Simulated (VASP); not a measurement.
# MgS: convergence, self-consistent run

MgS, P1 (no. 1), 24 atoms in the cell. PBE; PAW potentials S, Mg (PBE set). VASP 6.6.1.

Wanted: energy within 2 meV/atom; forces within 0.01 eV/Å.

What the run is for: forces in a large cell; Cell repeated: 2 × 2 × 3.

POSCAR:
```
MgS
1.0
    0.0000000000      5.6662400936      5.6662400936
    5.6662400936      0.0000000000      5.6662400936
    8.4993601404      8.4993601404      0.0000000000
S Mg
12 12
Direct
    0.1305710000      0.1245000000      0.0829350000
    0.1222410000      0.1294720000      0.4251990000
    0.1208880000      0.1265240000      0.7563310000
    0.1308430000      0.6190400000      0.0821400000
    0.1225660000      0.6287980000      0.4150770000
    0.1232460000      0.6256000000      0.7507860000
    0.6229880000      0.1279280000      0.0876310000
    0.6119440000      0.1282350000      0.4190540000
    0.6182530000      0.1330290000      0.7516210000
    0.6298560000      0.6316430000      0.0807980000
    0.6262720000      0.6264810000      0.4131630000
    0.6189350000      0.6299980000      0.7469750000
   -0.0024660000     -0.0037680000      0.0014700000
    0.0078150000      0.0017380000      0.3316730000
    0.0034780000     -0.0022380000      0.6657330000
    0.0008150000      0.5043780000     -0.0008830000
    0.0029360000      0.5002560000      0.3355790000
   -0.0035700000      0.5042060000      0.6623700000
    0.5033890000     -0.0009320000     -0.0032180000
    0.5022580000      0.0071870000      0.3318900000
    0.4990540000      0.0015880000      0.6664730000
    0.4959240000      0.5031670000     -0.0062890000
    0.5052960000      0.4988630000      0.3309330000
    0.4992220000      0.4986800000      0.6688900000
```

The series start from Plane-wave cutoff (eV): 300; Projection operators (LREAL): Auto, ROPT -0.00025; Parallel layout: defaults; Program: vasp_std; Electronic algorithm: ALGO=Normal; Bands a block (NSIM): NSIM=4; Data layout and linear algebra: defaults. Each series keeps the choices made before it, and each single choice may use up half of a tolerance.

## Plane-wave cutoff (eV)

| Plane-wave cutoff (eV) | Energy less reference (meV/atom) | Forces, largest deviation (eV/Å) | SCF iterations | Time (s) |
|---|---|---|---|---|
| 230 | 8.6 | 0.006 | 16 | 14 |
| 260 | 2.6 | 0.007 | 16 | 14 |
| 300 | 0.7 | 0.002 | 16 | 18 |
| 340 | 0.2 | 0.004 | 16 | 17 |
| 420 (reference) | 0.0 | 0.000 | 16 | 18 |

## Projection operators (LREAL)

| Projection operators (LREAL) | Energy less reference (meV/atom) | Forces, largest deviation (eV/Å) | SCF iterations | Time (s) |
|---|---|---|---|---|
| Auto, ROPT -0.005 | 0.7 | 0.027 | 16 | 16 |
| Auto, ROPT -0.002 | 0.8 | 0.033 | 16 | 15 |
| Auto, ROPT -0.001 | -0.1 | 0.013 | 16 | 16 |
| Auto, ROPT -0.0005 | -0.4 | 0.007 | 16 | 14 |
| Auto, ROPT -0.00025 | -0.4 | 0.001 | 16 | 18 |
| Auto, ROPT -0.0001 | -0.1 | 0.001 | 16 | 13 |
| False (reference) | 0.0 | 0.000 | 16 | 10 |

## Parallel layout

| Parallel layout | Energy less reference (meV/atom) | Forces, largest deviation (eV/Å) | SCF iterations | Time (s) |
|---|---|---|---|---|
| defaults | 0.0 | 0.000 | 16 | 18 |
| NCORE=2 | 0.0 | 0.000 | 16 | 10 |
| NCORE=4 | 0.0 | 0.000 | 16 | 10 |
| NCORE=8 | 0.0 | 0.000 | 16 | 10 |
| NPAR=2 | 0.0 | 0.000 | 16 | 10 |

## Program

| Program | Energy less reference (meV/atom) | Forces, largest deviation (eV/Å) | SCF iterations | Time (s) |
|---|---|---|---|---|
| vasp_std | 0.0 | 0.000 | 16 | 10 |
| vasp_gam | 0.0 | 0.000 | 16 | 8.6 |

## Electronic algorithm

| Electronic algorithm | Energy less reference (meV/atom) | Forces, largest deviation (eV/Å) | SCF iterations | Time (s) |
|---|---|---|---|---|
| ALGO=Normal | 0.0 | 0.000 | 16 | 10 |
| ALGO=Fast | 0.0 | 0.000 | 18 | 10 |
| ALGO=VeryFast | 0.0 | 0.000 | 22 | 9.5 |
| ALGO=All ISEARCH=1 | 0.0 | 0.002 | 16 | 13 |

## Bands a block (NSIM)

| Bands a block (NSIM) | Energy less reference (meV/atom) | Forces, largest deviation (eV/Å) | SCF iterations | Time (s) |
|---|---|---|---|---|
| NSIM=4 | 0.0 | 0.000 | 16 | 10 |
| NSIM=1 | 0.0 | 0.000 | 16 | 11 |
| NSIM=2 | 0.0 | 0.000 | 16 | 11 |
| NSIM=8 | 0.0 | 0.000 | 16 | 12 |
| NSIM=16 | 0.0 | 0.000 | 16 | 13 |

## Data layout and linear algebra

| Data layout and linear algebra | Energy less reference (meV/atom) | Forces, largest deviation (eV/Å) | SCF iterations | Time (s) |
|---|---|---|---|---|
| defaults | 0.0 | 0.000 | 16 | 10 |
| LPLANE=False | 0.0 | 0.000 | 16 | 20 |
| LSCALAPACK=False | 0.0 | 0.000 | 16 | 16 |
| LSCALU=True | 0.0 | 0.000 | 16 | 12 |

## Question

The rows run from the loosest to the tightest (no order: parallel layout, program, electronic algorithm, bands a block, data layout and linear algebra). For each series: choose the loosest value from which every tighter one stays within half of the tolerance; where there is no order, keep the first row unless others stay within half of the tolerance and take at least 30 % less time, and then take the fastest.

## Answer

- Plane-wave cutoff (eV): 300
- Projection operators (LREAL): Auto, ROPT -0.00025
- Parallel layout: NCORE=4
- Program: vasp_std
- Electronic algorithm: ALGO=Normal
- Bands a block (NSIM): NSIM=4
- Data layout and linear algebra: defaults

- Projection operators (LREAL): the chosen value ran slower here than the next tighter one.

## All choices together

| Input | Energy less reference (meV/atom) | Forces, largest deviation (eV/Å) | Time (s) |
|---|---|---|---|
| the program's defaults (naive) | 2.3 | 0.024 | 4.3 |
| chosen settings | 0.4 | 0.002 | 10 |
| reference settings throughout | 0.0 | 0.000 | 14 |

The tolerance is met.

## The input

INCAR:
```
SYSTEM = MgS
GGA = PE
ISMEAR = 0
SIGMA = 0.03
LWAVE = .False.
LCHARG = .False.
ISIF = 2
ISYM = 0
PREC = Accurate
LASPH = .True.
LREAL = Auto
ALGO = Normal
EDIFF = 1E-6
NELM = 120
GGA_COMPAT = .False.
ENCUT = 300
EFERMI = MIDGAP
ROPT = -0.00025 -0.00025
NCORE = 4
NSIM = 4
```

KPOINTS:
```
k-points
0
Gamma
  1 1 1
```

Commands:
```
cat potpaw_PBE.64/S/POTCAR potpaw_PBE.64/Mg/POTCAR > POTCAR
mpirun -np 8 vasp_std > vasp.out
```

Limits: Only the k mesh 1 × 1 × 1 was run, so its error is untested.

The chosen input took VASP 6.6.1 10 s on 8 cores (AMD EPYC 7R43 (Zen 3)), a shared host.

## An input that fails: Gamma-only program on a mesh of k points

VASP's message: You are using the Gamma-point-only version with more than one k-point or some other non-Gamma k-point.

k mesh: 1 × 1 × 1 becomes 2 × 2 × 2.

Changes against the starting input:
```
- NELM = 120
+ NELM = 63
- vasp_std
+ vasp_gam
(KPOINTS)
-k-points
+Automatic mesh
-  1 1 1
+  2 2 2
+  0 0 0
```
